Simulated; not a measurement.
# LaZn: pressure against volume ratio

Plane-wave density functional theory, PAW datasets, Gaussian smearing 0.05 eV: equation of state, the given cell scaled in volume with shape and atoms relaxed at each volume. The results are calculated, by an electronic-structure code.

The cell before it is scaled or strained (space group Pm-3m, No. 221):
```
CELL_PARAMETERS angstrom
3.76250 0.00000 0.00000
0.00000 3.76250 0.00000
0.00000 0.00000 3.76250
ATOMIC_POSITIONS crystal
La 0.00000 0.00000 0.00000
Zn 0.50000 0.50000 0.50000
```

Settings of every row: paw set soft_2; functional PBE; spin treatment none; moment partition spheres; spin axis none; wave cutoff 420 eV; k mesh 10x10x10; symmetry use detected.

Atom hubbard u: 0 on all atoms.

| row | volume ratio | V (Å³/atom) | pressure (GPa) | energy above given cell (meV per atom) |
| --- | --- | --- | --- | --- |
| 1 | 0.945 | 25.166 | 2.976 | 12.91 |
| 2 | 0.96 | 25.566 | 2.085 | 6.66 |
| 3 | 0.98 | 26.098 | 0.996 | 1.61 |
| 4 | 1 | 26.631 | ? | ? |
| 5 | 1.02 | 27.163 | -0.88 | 1.49 |
| 6 | 1.04 | 27.696 | -1.686 | 5.81 |
| 7 | 1.07 | 28.495 | -2.756 | 17 |
| 8 | 1.1 | 29.294 | -3.677 | 33.14 |

Question: what pressure should row 4 give?

Worked fit of pressure. Take u = (V_r/V)^(2/3) − 1 with V_r = 27.163 Å³ an atom, which is twice the finite (Eulerian) strain; such expansions in the strain, on which the Birch-Murnaghan equation of state is built, carry the rest volume and the bulk modulus. The shown rows have u = 0.05223, 0.04122, 0.02702, 0, -0.01287, -0.03141, -0.0491. Least squares give pressure = −0.8792 + 64.855 × u + 165.89 × u² + 111.6 × u³ GPa; a parabola predicts inner rows, each left out in turn, worse (root mean square 0.0042 against 0.0013 GPa). The rows lie off it by -0.001, 0.001, 0.000, -0.001, 0.001, 0.000, 0.000. The pressure vanishes at u = 0.0131, or V = 26.64 Å³ an atom, and there the bulk modulus with shape and atoms relaxed is B = −V dP/dV = (2/3)(1 + u) dP/du = 46.8 GPa. The withheld row has u = 0.01327, so the fit gives −0.8792 + 64.855 × (0.01327) + 165.89 × (0.01327)² + 111.6 × (0.01327)³ = 0.011 GPa.

The calculation gave 0.012 GPa. The fit lies 0.001 GPa (8.3 % of the value, 0.015 % of the column's range) below it, one unit of the last digit.

The other values of row 4: energy above given cell 0 meV per atom.

Run times: 8 of the runs behind this (PBE single point; inputs of 2 atoms) took 1.9 to 12 s of wall time each (median 2 s), on 2 threads of Arm Neoverse V1. Launch command: `dft run input.yaml --threads 2 --pin off --max-ram 2662MiB --backend cpu --events-out ev --progress --plain --runs-dir out`. The hosts were shared, so the times are rough. The program was a development build.
